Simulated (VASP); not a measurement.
Write the native input for VASP 6.6.1 that does the following.

```
Task                   : single point
Functional             : r2SCAN
Potentials or basis    : VASP PAW PBE potentials, release 64 (Th, Te)
Cutoff                 : 520 eV
k mesh                 : 6 × 6 × 6
Occupations            : gaussian, width 0.05 eV
Spin                   : no spin polarisation
Dipole correction      : no
Further INCAR settings : ALGO = Normal; EDIFF = 1e-06; NBANDS = 16
```

Crystal: ThTe.

```
Th Te
1.0
     3.83271    0.00000    0.00000
     0.00000    3.83271    0.00000
     0.00000    0.00000    3.83271
Th Te
1 1
Direct
  0.00000 0.00000 0.00000
  0.50000 0.50000 0.50000
```

The cell comes from a database or a generator and needn't be the stable form of this composition.

These files were run (other wordings do the same):

POSCAR

```
ThTe
1.0
    3.8327069455      0.0000000000      0.0000000000
    0.0000000000      3.8327069455      0.0000000000
    0.0000000000      0.0000000000      3.8327069455
Th Te
1 1
Direct
    0.0000000000      0.0000000000      0.0000000000
    0.5000000000      0.5000000000      0.5000000000
```

INCAR.step1

```
SYSTEM = ThTe
ALGO     = Normal         ! electronic algorithm
EDIFF    = 1E-4           ! SCF threshold, eV
ENCUT    = 520            ! plane-wave cutoff, eV
GGA      = PE             ! functional
ISMEAR   = 0              ! smearing method
LASPH    = .True.         ! aspherical terms in the spheres
LCHARG   = .False.        ! write CHGCAR
LREAL    = .False.        ! projectors in reciprocal space
LWAVE    = .True.         ! write WAVECAR
NBANDS   = 16             ! bands
NELM     = 100            ! most SCF steps
PREC     = Accurate       ! precision mode
SIGMA    = 0.05           ! smearing width, eV
```

INCAR.step2

```
SYSTEM = ThTe
ALGO     = Normal         ! electronic algorithm
EDIFF    = 1E-6           ! SCF threshold, eV
ENCUT    = 520            ! plane-wave cutoff, eV
ISIF     = 2              ! what is computed and relaxed
ISMEAR   = 0              ! smearing method
ISTART   = 1            
LASPH    = .True.         ! aspherical terms in the spheres
LCHARG   = .True.         ! write CHGCAR
LELF     = .True.         ! ELF
LMIXTAU  = .True.       
LREAL    = .False.        ! projectors in reciprocal space
LVHAR    = .True.       
LWAVE    = .False.        ! write WAVECAR
METAGGA  = R2SCAN         ! meta-GGA
NBANDS   = 16             ! bands
NELM     = 100            ! most SCF steps
PREC     = Accurate       ! precision mode
SIGMA    = 0.05           ! smearing width, eV
```

KPOINTS

```
k-points
0
Gamma
  6 6 6
  0 0 0
```

Potentials or basis: VASP PAW PBE potentials, release 64 (Th, Te).

Run with:

```sh
$ cat potpaw_PBE.64/Th/POTCAR potpaw_PBE.64/Te/POTCAR > POTCAR
$ cp INCAR.step1 INCAR
$ mpirun -np 1 vasp_std > vasp.out
$ cp INCAR.step2 INCAR
$ mpirun -np 1 vasp_std > vasp.out
```

It gave:

```json
{
 "Pressure": "1.8 GPa",
 "Band gap on the k mesh": "none (metal or under the smearing width)"
}
```

Caveat: the PAW data sets were made with another functional, which shifts forces and pressure a little; spin-orbit coupling is left out, which moves the levels of the heavy elements.

Wall time 73 s on 1 thread of Intel(R) Xeon(R) Platinum 8259CL CPU @ 2.50GHz (Skylake/Cascade Lake), with other jobs on the host, peak memory 0.19 GiB.
